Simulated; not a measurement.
input.yaml

```yaml
crystal:
  lattice:
    - [2.629574108, 0.0, 0.0]
    - [0.0, 2.629574108, 0.0]
    - [0.0, 0.0, 2.629574108]
  atoms:
    - { symbol: Nb, position: [0.0, 0.0, 0.0] }
hamiltonian:
  xc: lda
  pseudopotentials:
    kind: paw
    paw:
      Nb: "pseudopotentials/Nb.paw"
basis:
  ecutwfc: 420
  fft_grid_basis: typed
kpoints:
  mp_grid: { grid: [13, 13, 13], shift: [0, 0, 0] }
magnetization:
  spin_polarized: false
scf:
  occupations: { method: fermi_dirac, width: 0.1 }
  lower_state_search: "off"
output:
  stress: true
  write_density: true
  write_potential: true
  elf: true
  volumetric_format: npy
```

Terminal output

```
Warning: the record states the generating functional pbe (its physics header spells it `PBE`), which answers neither for hamiltonian.xc's functional nor for the lda family's — results may be inconsistent (PPs are generated against a specific XC)
Engine: dft, aarch64-unknown-linux-gnu
Pseudopotentials: kind: paw
Pseudopotential: Nb, paw, valence charge 13, recommended cutoff 420 eV (normal) 
Functional definition: SPW92
  exchange = slater_x
  correlation = pw_c
Crystal: 1 atoms, lattice volume = 18.183 Å³
Basis set: ecut = 420 eV, 365 PW (Γ)
Bands: 11, of which v1, the nominal top of the filled ones, is band 7 counted from 1 (6 counted from 0)
Symmetry: 48 space group operations
Space group: Pm-3m (ITA 221), of the structure as read, at distance tolerance 2.6e-5 Å
k-points: 84 of 2197
Non-local potential: Nb, projectors of the file, l = 0: 3, l = 1: 2, l = 2: 2, l = 3: 1
PAW form: soft (Blöchl's): semilocal exchange-correlation on the pseudo side does not see the compensation charge
PAW frozen core: Nb, regenerated for the run's functional, and the local potential with it (the file was generated under x = pbe(κ = 0.804, μ = 0.2195149727645171), c = pbe(β = 0.06672455060314922))
PAW one-centre angular grid: Nb, 590 points (default); XC on 64 Gauss nodes
Initial density: superposition of atomic densities (neutral atoms: chi_scale 0, normalization atom), corrected by the library's trained network
Initial wavefunctions: pseudopotential atomic-orbital guess
Functional: x = slater, c = lda
SCF iter   1: F=—  HF=-4441.601510 eV  |F-HF|=—  |Δ(HF+E_count)|=         —  Δρ=7.03e-3  dr2=2.75e-3  ethr=1.77e-3  ⟨swp⟩=5.1  Hψ=5500  notcnv=0
SCF iter   2: F=—  HF=-4441.600935 eV  |F-HF|=—  |Δ(HF+E_count)|=   5.74e-4  Δρ=3.95e-3  dr2=9.29e-4  ethr=2.11e-5  ⟨swp⟩=1.5  Hψ=1675  notcnv=0
SCF iter   3: F=—  HF=-4441.600682 eV  |F-HF|=—  |Δ(HF+E_count)|=   2.53e-4  Δρ=3.26e-4  dr2=1.19e-5  ethr=7.14e-6  ⟨swp⟩=2.2  Hψ=1480  notcnv=0
SCF iter   4: F=—  HF=-4441.600683 eV  |F-HF|=—  |Δ(HF+E_count)|=   7.81e-7  Δρ=1.99e-4  dr2=6.23e-6  ethr=9.16e-8  ⟨swp⟩=2.0  Hψ=1483  notcnv=0
SCF iter   5: F=—  HF=-4441.600681 eV  |F-HF|=—  |Δ(HF+E_count)|=   2.50e-6  Δρ=6.53e-5  dr2=5.06e-7  ethr=4.79e-8  ⟨swp⟩=2.9  Hψ=1498  notcnv=0
SCF iter   6: F=-4441.600680 eV  HF=-4441.600680 eV  |F-HF|=4.30e-9  |Δ(HF+E_count)|=   2.27e-7  Δρ=6.60e-6  dr2=4.99e-9  ethr=7.69e-10  ⟨swp⟩=8.6  Hψ=5995  notcnv=0
SCF 1 converged in 6 iterations: F = -4441.600680 eV  dr2 = 4.99e-9
SCF converged after 6 iterations
Free energy (F): -4441.600680 eV
Harris-Foulkes:  -4441.600680 eV  (|F-HF|=4.30e-9)
Internal energy: -4441.571304 eV  (E = F + TS)
E sigma→0 (E₀):  -4441.585992 eV
Entropy (-TS):   -0.029376 eV (-29.376 meV/atom)
Fermi energy:    17.451447 eV
--- Per-component energies (eV) ---
  E_band       = -73.917999
  E_kinetic    = 398.756853
  E_local      = -753.541021  (includes V_loc(G=0)·N_el)
  E_nonlocal   = 126.888134
  E_hartree    = 239.846398
  E_xc         = -175.005248
  E_vxc        = -213.402161  (∫ρ·V_xc dr)
  E_paw        = -2966.053250  (= ΣΔE_a)
  E_vpaw       = -112.310719  (= ΣTr[D̂ρ^β])
  E_aug_tail   = 0.000005  (compensation charges beyond the density's cutoff)
  E_ewald      = -1312.888869
  E_core_change = 0.425694  (= ΣΔE_core)
  E_smearing   = -0.029376  (= −TS)
  E_closure    = 0.000000  (closes the sum)
  Σ components = -4441.600680   (vs F -4441.600680, Δ=0.00e0)
--- Stress (GPa, compression-positive) ---
        6.185033       0.000000       0.000000
       -0.000000       6.185033       0.000000
        0.000000       0.000000       6.185033
  P = ⅓ Tr σ = 6.1850 GPa (61.850 kbar)
--- Band table (eV; the first three rows and the last of 84) ---
  k-point 0: bands = ["-37.0861", "-12.1813", "-12.1813", "-12.1813", "11.6430", "14.2317", "14.2317", "23.1354", "23.1354", "23.1354", "32.8220"]
  k-point 1: bands = ["-37.0709", "-12.3034", "-12.1709", "-12.1709", "11.8307", "14.2827", "14.4583", "22.8176", "22.8176", "23.1573", "31.9890"]
  k-point 2: bands = ["-37.0287", "-12.6327", "-12.1421", "-12.1421", "12.3187", "14.4276", "15.1376", "22.0456", "22.0456", "23.2187", "30.3351"]
  k-point 83: bands = ["-36.3116", "-13.5293", "-13.5258", "-13.5258", "14.4609", "14.5632", "14.5632", "25.0133", "25.4982", "25.4982", "30.4756"]
```

Timing: the run behind this took 0.92 s (wall time) on 2 threads of Arm Neoverse V1. The host was shared with other jobs. The program was a development build.
